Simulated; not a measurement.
# Notes on HfAs

```
Hf As
1.0
     1.92143    3.32802    0.00000
    -1.92143    3.32802    0.00000
     0.00000    0.00000   12.99846
Hf As
4 4
Direct
  0.33333 0.33333 0.11700
  0.66667 0.66667 0.61700
  0.33333 0.33333 0.38300
  0.66667 0.66667 0.88300
  0.00000 0.00000 0.00000
  0.00000 0.00000 0.50000
  0.66667 0.66667 0.25000
  0.33333 0.33333 0.75000
```

The numbers come from plane-wave PAW DFT: r2SCAN, no spin polarisation, 500 eV, 8×8×2 Γ-centred k points, fermi-dirac occupations (width 0.0147 eV). Nothing was relaxed.

Q: Which element gives electrons and which takes them?

A: Bader charges in e: Hf +1.71, As -1.83 to -1.58. In the mean Hf gives up most and As takes most.

Q: Is it stable against the elements?

A: -1.12 eV an atom against the elements' usual phases (free molecules for gases, crystals otherwise, with no correction for O₂ or N₂), so it is bound against them; other compounds may still compete. Relaxing would lower it.

Q: What does the stress say?

A: The pressure is -6.2 GPa (compression positive), so with the atoms held at these fractions the cell would first shrink. The principal stresses -7.0, -5.7, -5.7 GPa differ, so its shape would change too.

Q: Which atom feels the largest force, and which way?

A: The largest is on Hf1 (and as large on other atoms): 0.05 eV/Å, components (0.00, 0.00, -0.05). It makes 56° with the line to a nearest neighbour, As5 at 2.69 Å.

Q: What happens at the Fermi level?

A: It is a metal, with about 2 states/eV a cell as the mean within 0.25 eV of the Fermi level, mostly Hf d (87 %).

Q: Describe some of the short contacts.

A: Hf–As at 2.69 Å: least valence density 0.34 e/Å³ and ELF 0.25 there. These are pseudo-fields; inside the PAW spheres they differ from the all-electron ones.

Origin: a known structure type with other elements, at an estimated volume, so it need not be a known compound.

Time and hardware: the run behind this (8 atoms in its input) took 82 s on one thread (processor not recorded). The program was a development build.
